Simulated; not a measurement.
All numbers below come from DFT PBE, scalar-relativistic, plane waves, PAW. All cells share a 420 eV cutoff and Γ-centred k meshes spaced at most about 0.3 Å⁻¹ (about 0.25 or finer for metals, 2π included). No spin polarisation in the final relaxations.

Temperature and zero-point effects are left out. All come from trial cells, and lower structures may exist.

Question: Order these relaxed structures of Ta₂Ru by energy, lowest first, with the energy over the lowest of them.
A. Space group P-3m1 (No. 164), trigonal, a = 3.024 Å, c = 6.505 Å. Around Ta lie 3 Ru at 2.73 Å and 9 Ta at 2.90–3.02 Å; Ru is surrounded by 6 Ta at 2.73 Å and 6 Ru at 3.02 Å.
B. Space group P-6m2 (No. 187), hexagonal, a = 2.919 Å, c = 13.773 Å. Around Ta on a site of symmetry 3m lie 3 Ru at 2.75 Å and 9 Ta at 2.92–3.04 Å; Ta on a site of symmetry -6m2 is surrounded by 6 Ru at 2.75 Å and 6 Ta at 2.92 Å; around Ta on a second site of symmetry -6m2 lie 12 Ta at 2.92–3.04 Å; around Ru lie 6 Ta at 2.75 Å and 6 Ru at 2.92 Å.

Answer: A (0 meV/atom), B (103 meV/atom). Forms: A Ta and Ru ordered on fcc sites, P-3m1; B Ta and Ru ordered on hcp sites, P-6m2. Counting all near atoms (those within 1.25 times the shortest distance at each site; a plus sign parts nearer from farther groups): A has Ta 12, Ru 6+6; B has Ta 12, Ru 12.

Spin–orbit coupling, which can matter for Ta, is left out. Cells relaxed within their symmetry can be saddle points. Some types were kept out of the candidates beforehand, so the set may lack a known form.

Cost: of two of the runs behind this (PBE cell relaxation; inputs of 3 to 6 atoms), the shorter needed 1.9 min of wall time and the longer 2.3 min, on one thread of Intel Xeon Platinum 8259CL (Skylake/Cascade Lake). Launch command: `dft run input.yaml --threads 1 --pin off --max-ram 2560MiB --backend cpu --events-out ev --progress --plain --runs-dir out`. The hosts were shared with other jobs. The program was a development build.
